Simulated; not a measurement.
# AlGaO3: band edges up the ladder

An exercise on one series of results from a longer session: the logs are not shown, and one member is left open.

Program: an electronic-structure code. Level of theory: DFT PBEsol, scalar-relativistic, plane waves, PAW. These are calculated values, not measurements.

That is the level of the relaxation; later steps name their own.

## The system as given

It takes space group R32 (No. 155, trigonal). Conventional cell: a = 4.889 Å, b = 4.889 Å, c = 13.202 Å, α = 90.00°, β = 90.00°, γ = 120.00°. Around Al (site symmetry 3) lie 6 O at 1.89 to 2.04 Å. Ga (site symmetry 3) is surrounded by 6 O at 1.89 to 2.04 Å. O (site symmetry 2) has 2 Ga at 1.89 Å and 2 Al at 2.04 Å as nearest neighbours. O (site symmetry 2) is surrounded by 2 Al at 1.89 Å and 2 Ga at 2.04 Å.

Coordinates:

```cif
data_structure
_symmetry_space_group_name_H-M 'P 1'
_symmetry_Int_Tables_number 1
_cell_length_a 5.2279
_cell_length_b 5.2279
_cell_length_c 5.2279
_cell_angle_alpha 55.751
_cell_angle_beta 55.751
_cell_angle_gamma 55.751
_cell_volume 91.08
loop_
_atom_site_label
_atom_site_type_symbol
_atom_site_fract_x
_atom_site_fract_y
_atom_site_fract_z
_atom_site_occupancy
Al1 Al 0.35596 0.35596 0.35596 1
Al2 Al 0.14404 0.14404 0.14404 1
Ga1 Ga 0.64404 0.64404 0.64404 1
Ga2 Ga 0.85596 0.85596 0.85596 1
O1 O 0.55260 0.94740 0.25000 1
O2 O 0.25000 0.55260 0.94740 1
O3 O 0.94740 0.25000 0.55260 1
O4 O 0.44740 0.05260 0.75000 1
O5 O 0.75000 0.44740 0.05260 1
O6 O 0.05260 0.75000 0.44740 1
```

Set-up of the first run:

(A quick probe on a coarse mesh, which set the mesh and smearing, is not shown.)

input.yaml

```yaml
crystal:
  lattice:
    - [2.44429002, 1.4112115, 4.4005157]
    - [-2.44429002, 1.4112115, 4.4005157]
    - [0.0, -2.822423, 4.4005157]
  atoms:
    - { symbol: Al, position: [0.35596, 0.35596, 0.35596] }
    - { symbol: Al, position: [0.14404, 0.14404, 0.14404] }
    - { symbol: Ga, position: [0.64404, 0.64404, 0.64404] }
    - { symbol: Ga, position: [0.85596, 0.85596, 0.85596] }
    - { symbol: O, position: [0.5526, 0.9474, 0.25] }
    - { symbol: O, position: [0.25, 0.5526, 0.9474] }
    - { symbol: O, position: [0.9474, 0.25, 0.5526] }
    - { symbol: O, position: [0.4474, 0.0526, 0.75] }
    - { symbol: O, position: [0.75, 0.4474, 0.0526] }
    - { symbol: O, position: [0.0526, 0.75, 0.4474] }
basis:
  ecutwfc: 420
kpoints:
  mp_grid: { grid: [6, 6, 6] }
hamiltonian:
  xc: pbesol
scf:
  occupations: { method: gaussian, width: 0.1 }
output:
  forces: true
  stress: true
  eigenvalues: true
relax:
  adjacent_minimum: "off"
  f_tol: 0.05
  max_steps: 80
  cell: { stress_tol: 0.5 }
```

Launch:

```
dft run input.yaml --threads 4 --pin off --max-ram 10240MiB --backend cpu --events-out ev --progress --plain --runs-dir out
```

Among the steps run: A loose first relaxation; The relaxation; Band edges over the whole zone; Levels with PBEsol; The run at PBEsol on the hybrid's mesh; The run at HSE06; The run at PBEsol, spin-orbit coupling.

One of the session's tables, all rows but one given; the rest of the session is left out.

```
                      level  gap (eV)  least direct gap (eV)
                     PBEsol      4.03                   4.18
PBEsol on the hybrid's mesh      4.03                   4.18
                      HSE06      5.93                   6.08
PBEsol, spin-orbit coupling         ?                      ?
```

Q: Estimate the row for PBEsol, spin-orbit coupling from the others.

**Answer.** gap (eV): 4.02; least direct gap (eV): 4.17. In the column «gap (eV)» it is the lowest.

Gaps are by band count over the mesh and the named points; a gap of 0 means that the bands overlap or touch.

Timing: 8 timed runs behind this (inputs of 10 atoms) needed 2.3 to 35 s of wall time each (median 22 s), on 4 threads of Intel Xeon at 2.7 GHz. For example: PBEsol single point, 4.3 s; PBEsol cell relaxation (2 runs), 25 to 28 s each. The times give a sense of scale, and aren't a controlled comparison. The hosts were shared, so the times are rough. The program was a development build.
